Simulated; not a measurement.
Method: DFT PBE, scalar-relativistic, plane waves, PAW. All cells share a 420 eV cutoff and Γ-centred k meshes spaced at most about 0.3 Å⁻¹ (about 0.25 or finer for metals, 2π included). No spin polarisation.

Temperature and zero-point effects are left out.

Two relaxed structures of Sc₃C:

1.

```cif
data_structure
_symmetry_space_group_name_H-M 'P-6m2'
_symmetry_Int_Tables_number 187
_cell_length_a 3.3086
_cell_length_b 3.3086
_cell_length_c 8.1954
_cell_angle_alpha 90.000
_cell_angle_beta 90.000
_cell_angle_gamma 120.000
_cell_volume 77.69
loop_
_atom_site_label
_atom_site_type_symbol
_atom_site_symmetry_multiplicity
_atom_site_Wyckoff_symbol
_atom_site_fract_x
_atom_site_fract_y
_atom_site_fract_z
_atom_site_occupancy
Sc1 Sc 1 e 0.66667 0.33333 0.00000 1
Sc2 Sc 2 g 0.00000 0.00000 0.66049 1
C1 C 1 f 0.66667 0.33333 0.50000 1
```

2.

```cif
data_structure
_symmetry_space_group_name_H-M 'I4/mmm'
_symmetry_Int_Tables_number 139
_cell_length_a 3.8095
_cell_length_b 3.8095
_cell_length_c 9.3379
_cell_angle_alpha 90.000
_cell_angle_beta 90.000
_cell_angle_gamma 90.000
_cell_volume 135.51
loop_
_atom_site_label
_atom_site_type_symbol
_atom_site_symmetry_multiplicity
_atom_site_Wyckoff_symbol
_atom_site_fract_x
_atom_site_fract_y
_atom_site_fract_z
_atom_site_occupancy
Sc1 Sc 2 b 0.50000 0.50000 0.00000 1
Sc2 Sc 4 d 0.50000 0.00000 0.25000 1
C1 C 2 a 0.00000 0.00000 0.00000 1
```

**Question.** Which is lower in energy, and by how much?

**Answer.** Cell 1 is lower, by 0.70 eV/atom. Cell 1 has space group P-6m2 (No. 187), 19.4 Å³/atom and no gap on its mesh; cell 2 has the TiAl3 (D0_22) type, space group I4/mmm (No. 139), 16.9 Å³/atom and no gap. Counting Sc atoms around C (those within 1.25 times the shortest such distance or 1.15 times the sum of covalent radii; a plus sign parts nearer from farther groups), cell 1 has C 6 and cell 2 has C 4+8. The lower one is the more open, so pressure narrows the difference. Both come from invented guesses.

Cells relaxed within their symmetry can be saddle points.
